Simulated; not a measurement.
# Band table of BiBr (chair-type layer)

```
Bi Br
1.0
     5.23251    0.00000    0.00000
    -2.61626    4.53149    0.00000
     0.00000    0.00000   20.94060
Bi Br
2 2
Direct
  0.33333 0.66667 0.50853
  0.66667 0.33333 0.49147
  0.33333 0.66667 0.38203
  0.66667 0.33333 0.61797
```

The layer was relaxed from a prototype, whose stability wasn't tested.

Computed with an electronic-structure code; functional LDA, scalar-relativistic. Settings: a Γ-centred 9×9×1 k mesh, Fermi–Dirac smearing of 0.02 eV, no spin polarisation. Methods: PAW: frozen-core files, cutoff 420 eV.

Spin–orbit coupling is left out, which matters for the heavy atoms. The PAW files were made under PBE.

Path points, in fractions of the reciprocal vectors: Γ (0.000, 0.000, 0.000), M (0.500, 0.000, 0.000), K (0.333, 0.333, 0.000). Levels in eV from the Fermi level; bands 1 to 25, counted from the lowest band of the run. The gap is zero.

```
# k(1/Å) point b1 b2 b3 b4 b5 b6 b7 b8 b9 b10 b11 b12 b13 b14 b15 b16 b17 b18 b19 b20 b21 b22 b23 b24 b25
0.000 Γ -23.47 -23.36 -23.36 -23.35 -23.35 -23.29 -23.22 -23.22 -23.15 -23.15 -15.36 -15.03 -12.47 -9.00 -4.51 -3.58 -3.58 -3.30 -2.59 -2.59 -1.49 -1.49 1.02 1.11 1.11
0.173 - -23.47 -23.38 -23.37 -23.35 -23.35 -23.28 -23.23 -23.23 -23.14 -23.13 -15.34 -15.03 -12.40 -9.23 -4.49 -3.68 -3.44 -3.36 -2.59 -2.59 -1.54 -1.52 0.97 1.17 1.42
0.347 - -23.47 -23.41 -23.39 -23.36 -23.34 -23.26 -23.25 -23.23 -23.12 -23.10 -15.28 -15.04 -12.21 -9.78 -4.41 -3.91 -3.56 -3.19 -2.61 -2.60 -1.61 -1.54 0.93 1.49 2.03
0.520 - -23.47 -23.44 -23.41 -23.36 -23.32 -23.28 -23.24 -23.23 -23.10 -23.08 -15.21 -15.06 -11.92 -10.39 -4.29 -4.10 -3.75 -3.09 -2.64 -2.62 -1.67 -1.57 1.20 1.70 2.38
0.693 M -23.46 -23.46 -23.42 -23.36 -23.31 -23.29 -23.24 -23.23 -23.10 -23.07 -15.18 -15.07 -11.72 -10.71 -4.22 -4.17 -3.85 -3.08 -2.66 -2.63 -1.69 -1.60 1.38 1.68 2.80
0.793 - -23.46 -23.45 -23.42 -23.36 -23.31 -23.29 -23.24 -23.23 -23.11 -23.05 -15.17 -15.07 -11.69 -10.75 -4.31 -4.19 -3.86 -2.96 -2.70 -2.60 -1.77 -1.42 1.27 1.71 2.62
0.893 - -23.46 -23.45 -23.43 -23.36 -23.31 -23.28 -23.24 -23.22 -23.14 -23.04 -15.16 -15.08 -11.60 -10.86 -4.51 -4.16 -3.89 -2.78 -2.75 -2.58 -1.84 -1.04 0.95 1.80 2.38
0.993 - -23.46 -23.45 -23.44 -23.36 -23.30 -23.28 -23.23 -23.21 -23.16 -23.03 -15.14 -15.10 -11.46 -11.04 -4.66 -4.10 -3.95 -2.78 -2.65 -2.58 -1.88 -0.53 0.49 1.94 2.22
1.094 K -23.46 -23.45 -23.45 -23.37 -23.29 -23.29 -23.23 -23.18 -23.18 -23.02 -15.12 -15.12 -11.25 -11.25 -4.71 -4.03 -4.03 -2.80 -2.60 -2.60 -1.90 0.00 0.00 2.08 2.08
1.294 - -23.46 -23.44 -23.44 -23.36 -23.31 -23.27 -23.23 -23.22 -23.15 -23.04 -15.18 -15.07 -11.73 -10.69 -4.53 -4.20 -3.83 -2.76 -2.71 -2.58 -1.84 -0.86 0.64 1.80 2.17
1.494 - -23.47 -23.42 -23.41 -23.36 -23.33 -23.25 -23.25 -23.24 -23.13 -23.08 -15.26 -15.04 -12.13 -9.98 -4.37 -4.12 -3.60 -3.00 -2.65 -2.59 -1.70 -1.37 0.80 1.48 2.04
1.694 - -23.47 -23.38 -23.38 -23.36 -23.35 -23.27 -23.23 -23.23 -23.14 -23.13 -15.33 -15.03 -12.38 -9.30 -4.48 -3.73 -3.39 -3.38 -2.59 -2.59 -1.56 -1.51 0.95 1.17 1.55
1.894 Γ -23.47 -23.36 -23.36 -23.35 -23.35 -23.29 -23.22 -23.22 -23.15 -23.15 -15.36 -15.03 -12.47 -9.00 -4.51 -3.58 -3.58 -3.30 -2.59 -2.59 -1.49 -1.49 1.02 1.11 1.11
```

The run behind this (4 atoms in its input) needed 26 s on 2 threads of Arm Neoverse V1, with a peak memory of 0.82 GiB. Launch command: `dft run input.yaml --threads 2 --pin off --max-ram 5120MiB --backend cpu --events-out ev --progress --plain --runs-dir out`. The host was shared, so the time is rough. The program was a development build.
